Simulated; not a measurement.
**Trial structures of CdBr₃: starts and ends**

All numbers below come from DFT PBE, scalar-relativistic, plane waves, PAW. All cells share a 420 eV cutoff and Γ-centred k meshes spaced at most about 0.3 Å⁻¹ (about 0.25 or finer for metals, 2π included). No spin polarisation in the final relaxations.

Each guess was relaxed in cell and atoms at zero pressure, within the symmetry of its start. All energies are static (0 K, no zero-point motion). Coordination counts Br atoms around Cd (those within 1.25 times the shortest such distance or 1.15 times the sum of covalent radii, 1.27 where that leaves under three; a plus sign parts nearer from farther groups; the shortest distance is added where it exceeds 1.18 times the sum of covalent radii; a slash parts the counts of unlike sites).

| guess | made from | start group | V start (Å³/atom) | end group | V end (Å³/atom) | coordination at the end | gap on mesh (eV) | E over the lowest end (meV/atom) |
| --- | --- | --- | --- | --- | --- | --- | --- | --- |
| 1 | random cell | P-6m2 | 34.1 | P-6m2 | 35.9 | Cd 6 | 0 | 81 |
| 2 | MgPt3 type | P4/mmm | 27.2 | P4/mmm | 26.5 | Cd 8+4 from 3.3 Å | 0 | 482 |
| 3 | Tm3Mg type | P4/mmm | 40.8 | P4/mmm | 33.5 | Cd 8 | 0 | 193 |
| 4 | random cell | Pm-3m | 35.6 | Pm-3m | 66.1 | Cd 6/24 from 5.9 Å | 0 | 438 |
| 5 | PrMg3 type | Fm-3m | 40.0 | ? | ? | ? | ? | ? |
| 6 | random cell | P-6m2 | 39.2 | P-6m2 | 40.5 | Cd 6 | 0 | 0 |

Guess 5 as it starts:

```
Cd Br
1.0
     0.00000    4.31015    4.31015
     4.31015    0.00000    4.31015
     4.31015    4.31015    0.00000
Cd Br
1 3
Direct
  0.00000 0.00000 0.00000
  0.50000 0.50000 0.50000
  0.25000 0.25000 0.25000
  0.75000 0.75000 0.75000
```

Task: Predict the end of this guess and its energy over the lowest end.

Result: It ends in the BiF3 (D0_3) type, space group Fm-3m (No. 225), with a = 7.468 Å, 26.0 Å³/atom and no gap. It lies 0.42 eV/atom over the lowest end, above guess 3 and below guess 4. Counting Br atoms around Cd, this end has Cd 8+6 from 3.2 Å and the lowest (guess 6) has Cd 6.

```
CELL_PARAMETERS angstrom
0.00000 3.73396 3.73396
3.73396 0.00000 3.73396
3.73396 3.73396 0.00000
ATOMIC_POSITIONS crystal
Cd 0.00000 0.00000 0.00000
Br 0.50000 0.50000 0.50000
Br 0.25000 0.25000 0.25000
Br 0.75000 0.75000 0.75000
```

The zero of energy is the elements' standard structures at the same level; no fitted shifts are applied. The references include crystalline Br.

Task: Is the lowest end bound against the elements?

Result: Yes: its formation energy is −0.40 eV/atom. A negative formation energy is needed for stability but isn't enough: competing phases decide.

No dispersion correction is applied, so the spacing and binding between layers, chains or molecules are poorly described (P-6m2 at 40.5 Å³/atom, P-6m2 at 35.9 Å³/atom, P4/mmm at 33.5 Å³/atom), and this can change margins and order among such cells. In P-6m2 at 40.5 Å³/atom, P-6m2 at 35.9 Å³/atom, P4/mmm at 33.5 Å³/atom, Fm-3m, P4/mmm at 26.5 Å³/atom an odd number of electrons in the primitive cell allows no gap without spin; a larger cell or a magnetic state could open one. Cd atoms have no neighbour within bonding distance in Pm-3m, so such a cell has in effect fallen apart. A magnetic state wasn't ruled out in cells without spin, among them P-6m2 at 40.5 Å³/atom, P-6m2 at 35.9 Å³/atom, P4/mmm at 33.5 Å³/atom, Fm-3m, Pm-3m and others. The reference form of Br is held partly by dispersion forces, which this level lacks. Cells relaxed within their symmetry can be saddle points. A lower structure may well exist outside this small set. Some candidate types were left out of the draw beforehand, so a known form may be missing.

Timing: 6 of the runs behind this (PBE cell relaxation; inputs of 4 to 8 atoms) took 22 s to 4.2 min of wall time each (median 2 min), on one thread of Intel Xeon 6975P-C (Granite Rapids). Launch command: `dft run input.yaml --threads 1 --pin off --max-ram 2560MiB --backend cpu --events-out ev --progress --plain --runs-dir out`. The hosts were shared with other jobs. The program was a development build.
